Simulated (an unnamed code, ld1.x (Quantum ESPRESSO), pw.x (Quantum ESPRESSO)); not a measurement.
**boron (B): does the TM potential hold in the solid?**

ld1.x (Quantum ESPRESSO) 7.5 input, shortened:

```
&input
   title='B', zed=5., rel=1, dft='PBE', iswitch=3,
   config='[He] 2s2 2p1 3d-2'
 /
 &inputp
   pseudotype=2, tm=.true., lloc=0,
   nlcc=.true., new_core_ps=.true., rcore=1.10
 /
3
2P  2  1   1.00   0.00  3.85  3.85  0.0
3D  3  2  -2.00   0.40  3.95  3.95  0.0
2S  1  0   2.00   0.00  1.25  1.25  0.0
 &test
   configts(1)='2s2 2p1'
 /
```

Atomic tests: cutoffs needed: 21 Ry and 55 Ry (the cutoffs (Ry, on a coarse ladder) from which the occupation-weighted sum of valence levels, in a spherical-Bessel basis at the reference potential, stays within 10 and 1 mRy of its value at 400 Ry); ghost test: no extra level below or beside the all-electron valence levels (p, d, s, f tested) (spherical-Bessel basis up to 400 Ry, 20 bohr box); configuration tests: 1 of 7 tests not solved or not reliable.

Crystal test: fcc B in pw.x 7.5, no spin, 18³ k-points, Fermi–Dirac smearing 0.01 Ry, cutoffs 70/280 Ry. The reference is all-electron LAPW (unnamed code) with the same functional, mesh and smearing; V0 and B0 come from Birch–Murnaghan fits to the pressures at five volumes. Errors are pseudo minus all-electron; Δ is the rms difference of the E(V) curves that follow from these fits, minima aligned, over ±6 % about the mean V0. Mesh and smearing are coarse, so the numbers serve the comparison and aren't converged zero-temperature values; the lattice is a test structure that the element need not adopt.

| V (Å³/atom) | P all-electron (GPa) | P pseudo (GPa) |
| --- | --- | --- |
| 5.603 | 14.83 | -165.13 |
| 5.751 | 6.76 | -158.31 |
| 5.898 | -0.40 | -151.64 |
| 6.045 | -6.74 | -145.15 |
| 6.193 | -12.37 | -138.89 |

All-electron: a0 = 2.867 Å (V0 = 5.89 Å³/atom), B0 = 270.8 GPa.

Pseudopotential: converged, but broken (pressure over 100 GPa off). The pressure does not cross zero within the volumes sampled, so no fit is given. The largest radius (3.95 bohr) exceeds half the bond length (1.92 bohr), so the spheres overlap, which is one possible source of error among others. The pseudo pressure rises with volume over the whole range, a mechanical instability. Atomic configuration tests: 1 of 7 tests not solved or not reliable. A pressure error of this size marks a broken potential; the numbers have no physical meaning.

**Question.** At the middle volume, how do free energy and pressure move when the wave cutoff is lowered (ecutrho kept at four times it)?

**Answer.**

| cutoff (Ry) | shift of F (meV/atom) | shift of P (GPa) |
| --- | --- | --- |
| 32 | +19.7 | +0.49 |
| 42 | +15.3 | -0.25 |
| 56 | +4.9 | -0.41 |

The 8 pw.x runs together took about 41 s on one core of a shared server CPU.
